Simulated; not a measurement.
## zincblende-structured AcN

Level of theory: DFT, r²SCAN, scalar-relativistic, no spin polarisation; plane waves to 600 eV with PAW datasets, 10×10×10 k-mesh, Gaussian smearing of 0.05 eV; PAW files: the program's generated set soft_2.

```
Ac N
1.0
     0.00000    2.91670    2.91670
     2.91670    0.00000    2.91670
     2.91670    2.91670    0.00000
Ac N
1 1
Direct
  0.00000 0.00000 0.00000
  0.25000 0.25000 0.25000
```

The cell came from substitution into a structure type; whether the compound takes it is for experiment to say.

The cell is relaxed to zero pressure at this level.

Elastic constants come from the stress of slightly strained cells with relaxed atoms, in GPa, Voigt order xx, yy, zz, yz, xz, xy in the Cartesian frame of the vectors above.

```
90 72 72  0  0  0
72 90 72  0  0  0
72 72 90  0  0  0
 0  0  0 26  0  0
 0  0  0  0 26  0
 0  0  0  0  0 26
```

Problem. Is the crystal mechanically stable, and what are its polycrystalline moduli?

Solution. Stable against homogeneous strain: the smallest eigenvalue of the tensor is 17.6 GPa. Hill averages: K = 78 GPa, G = 17.0 GPa, E = 48 GPa, ν = 0.40.

For a cubic crystal three numbers say it all: C11 = 89.5, C12 = 71.9, C44 = 26.4 GPa. K = (C11 + 2C12)/3 = 77.8 GPa. The two shear moduli are C44 and C′ = (C11 − C12)/2 = 8.8 GPa, so Zener's ratio C44/C′ is 3.00: the crystal is stiffest along ⟨111⟩ and softest along ⟨100⟩. The Cauchy pressure C12 − C44 is 46 GPa; pair forces would make it zero if every atom sat on a centre of inversion, which isn't so here, so internal relaxation also enters.

The equation of state, an independent route, gives B0 = 78 GPa, against 78 GPa here.

No spin–orbit coupling, a notable omission for heavy elements.

Wall time of the runs with 2 atoms in the input, where recorded: r2SCAN single point (6 runs), 3.7 to 17 s each; r2SCAN elastic-constant run, 84 s. They ran on 2 threads (processor not recorded). Each time covers all that its run computed. The program was a development build.
